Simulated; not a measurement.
Competing defect configurations in zincblende GaN, charge 0

Calculated with an electronic-structure code (density functional theory, PAW, plane waves); no spin–orbit coupling unless a column names it. Supercell Ga31N31, charge 0, a = 8.996 Å, b = 8.996 Å, c = 8.996 Å, α = 90.00°, β = 90.00°, γ = 90.00°, the single k point (¼, ¼, ¼) without its symmetry partners. All starts hold the same atoms, so total energies compare directly. Each was relaxed with PBEsol in a fixed cell.

Starts (places in fractions of the cell):
- start 1: a Ga vacancy and a N vacancy, 1.95 Å apart on the ideal sites at (0.500, 0.500, 0.500; 0.625, 0.625, 0.625)
- start 2: a Ga vacancy and a N vacancy, 3.73 Å apart on the ideal sites at (0.500, 0.500, 0.500; 0.125, 0.625, 0.625)
- start 3: a Ga vacancy and a N vacancy, 4.90 Å apart on the ideal sites at (0.500, 0.500, 0.500; 0.125, 0.125, 0.625)
- start 4: a Ga vacancy and a N vacancy, 5.84 Å apart on the ideal sites at (0.500, 0.500, 0.500; 0.125, 0.125, 0.125)

Problem. Which start is likely to end lowest, and by about how much?

Solution. PBEsol: start 1, by 1.69 eV over the next.

```
  start  PBEsol energy above the lowest (eV)  moment (μB; PBEsol)     nearest atoms at the end (Å)
start 1                                 0.00                  2.0  N 2.12, N 2.12, N 2.13, Ga 3.13
start 2                                 1.97                  2.0   N 2.06, N 2.10, N 2.10, N 2.14
start 3                                 1.69          0 (no spin)   N 2.04, N 2.04, N 2.04, N 2.36
start 4                                 2.05                  2.0   N 2.08, N 2.12, N 2.13, N 2.13
```

By PBEsol the Boltzmann weight of the second against the lowest is about 3e-09 at 1000 K, before site counts and vibrations. By PBEsol, against the pair started farthest apart (start 4), the nearest (start 1) lies 2.05 eV lower; the far pair isn't yet free of its partner and images. Start 3 ran without spin and the others with it, so the order mixes two treatments. In start 2, start 4 a level is partly filled, and a lower state may exist.

Nearest atoms count from the first placed atom, else from the first vacant site. Each end is a point of small forces, not tested as a minimum, and a lower structure may exist that no start reached.

Cost: 5 timed runs behind this (inputs of 62 atoms) needed 6.5 to 22 s of wall time each (median 6.8 s), on one NVIDIA GB200 or GB300 GPU, with 8 threads of Arm Neoverse V2. Launch command of the longest: `dft run in.yaml --threads 8 --pin off --max-ram 118750MiB --runs-dir r --events-out ev --progress --plain --backend cuda --devices 0,`. The hosts were shared, and the program was a development build.
